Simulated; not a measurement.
## Charge transition levels of Ta started on a Ca site in rocksalt CaO

Supercell of 64 atoms (a = 9.535 Å, b = 9.535 Å, c = 9.535 Å, α = 90.00°, β = 90.00°, γ = 90.00°), the single k point (¼, ¼, ¼) without its symmetry partners, the program with PAW and plane waves, without spin–orbit coupling. Each charge state was relaxed with PBEsol; other functionals are single points on PBEsol atoms; where several starts ran, each row takes the lowest. The valence top and gap of the host come from its small cell on a dense mesh, with the band extrema sought between the mesh points, lined up by the mean potential. Energies hold the monopole and alignment terms (assumed dielectric constant 11.9) and put the Fermi level at the host's valence top.

PBEsol (host gap 3.54 eV):

```csv
charge,energy less that of q = +3 (eV),moment (μB),nearest atoms to the placed atom or the middle of the vacant sites (Å)
+3,0.000,0 (no spin),"O 2.04, O 2.04, O 2.04, O 2.04, O 2.04, O 2.04"
+2*,2.726,1.0,"O 2.03, O 2.03, O 2.14, O 2.14, O 2.14, O 2.14"
+1*,5.703,2.0,"O 2.13, O 2.13, O 2.13, O 2.14, O 2.24, O 2.24"
0,8.862,3.0,"O 2.25, O 2.25, O 2.25, O 2.25, O 2.25, O 2.25"
−1*,12.636,2.0,"O 2.27, O 2.27, O 2.27, O 2.28, O 2.28, O 2.28"
```

(1) Where do the PBEsol transition levels lie? A level (q/q′) is [E(q′) − E(q)]/(q − q′).

HSE06 (host gap 5.31 eV):

```
charge  energy less that of q = +3 (eV)  moment (μB)  nearest atoms to the placed atom or the middle of the vacant sites (Å)
    +3                            0.000  0 (no spin)                          O 2.04, O 2.04, O 2.04, O 2.04, O 2.04, O 2.04
    +2                            3.675          1.0                          O 2.03, O 2.03, O 2.14, O 2.14, O 2.14, O 2.14
    +1                            7.838          2.0                          O 2.13, O 2.13, O 2.13, O 2.14, O 2.24, O 2.24
     0                           12.268          3.0                          O 2.25, O 2.25, O 2.25, O 2.25, O 2.25, O 2.25
```

(2) Where do the HSE06 transition levels lie? A level (q/q′) is [E(q′) − E(q)]/(q − q′).

(3) By HSE06 the formation energies against the elements at the valence top are -7.69 eV (q = +3), -4.01 eV (q = +2), 0.14 eV (q = +1), 4.58 eV (q = 0). Which of these states is stable with the Fermi level 1.33 eV above the valence top?

* the charge sits partly or wholly in a band of the host, so this cell can't place a level with this state, and a match or miss with it says little.

A level within a few tenths of an eV of an edge may be shallow, or near the edge only because that functional's gap is too small. A cell of this size at one k point can't place a shallow carrier.

Semilocal functionals tend to spread a hole or an electron that a hybrid traps, and a hybrid on PBEsol atoms lacks the distortion that traps it.

Each state relaxed from few starts and may have missed a lower structure; the structure can change with the charge, also beyond the atoms listed.

The alignment term reaches 0.49 eV here, and the levels are uncertain by a good part of that.

By PBEsol the host's top filled band at this k point lies 0.22 eV below the valence top and its lowest empty band 0.53 eV above the conduction edge. A charge in those bands shifts the levels by as much, and the point-charge term doesn't apply to it.

A level outside the gap means that one of its two charge states isn't stable for a Fermi level in the gap, in this cell.

Answers

(1) Among the charges computed, from the valence top: (+3/+2) at 2.73 eV (with a starred state); (+2/+1) at 2.98 eV (with a starred state); (+1/0) at 3.16 eV (with a starred state); (0/−1) at 3.77 eV (with a starred state), above the gap.

(2) Among the charges computed, from the valence top: (+3/+2) at 3.67 eV; (+2/+1) at 4.16 eV; (+1/0) at 4.43 eV.

(3) E(q) + q·E_F gives -3.70 eV (q = +3), -1.35 eV (q = +2), 1.47 eV (q = +1), 4.58 eV (q = 0), so q = +3 (charges beyond the list could lie lower).

In HSE06, tantalum on the calcium site is a deep triple donor with all three levels in the upper part of the gap. For the Fermi level in question it is therefore ionised to +3, formally Ta⁵⁺ with an empty 5d shell. The moments of 1.0, 2.0 and 3.0 μB in the following states point to parallel filling of the t2g orbitals, as Hund's rule favours.

The Ta–O distances fit this picture. Each t2g electron is π-antibonding towards the four oxygens in its orbital's plane, which probably explains why four contacts lengthen with the first electron, two stay short, and all six are equal again at d³.

The HSE06 gap is still below the measured one, probably because its fixed share of exact exchange is too small for so weakly screening an oxide, so the depths below the conduction band are less certain than the donor character. The negative formation energies don't establish solubility, which also depends on competing tantalum oxides.

Wall time of the runs: PBEsol single point (6 runs), 0.4 to 25 s each on 7 to 8 threads, plus one NVIDIA GB300 GPU for 2 of the runs; PBEsol relaxation (5 runs, 64 atoms), 4.1 to 16 s each on one NVIDIA GB200 or GB300 GPU, with 8 threads; HSE06 single point (10 runs), 3.9 s to 5.7 min each on 7 to 8 threads, plus one NVIDIA GB200 or GB300 GPU for 6 of the runs. They ran on 7 to 8 threads of Arm Neoverse V2 (where recorded), plus one NVIDIA GB200 or GB300 GPU for 13 of the runs. This isn't a like-for-like benchmark. Some machines were shared with other jobs. The program was a development build.
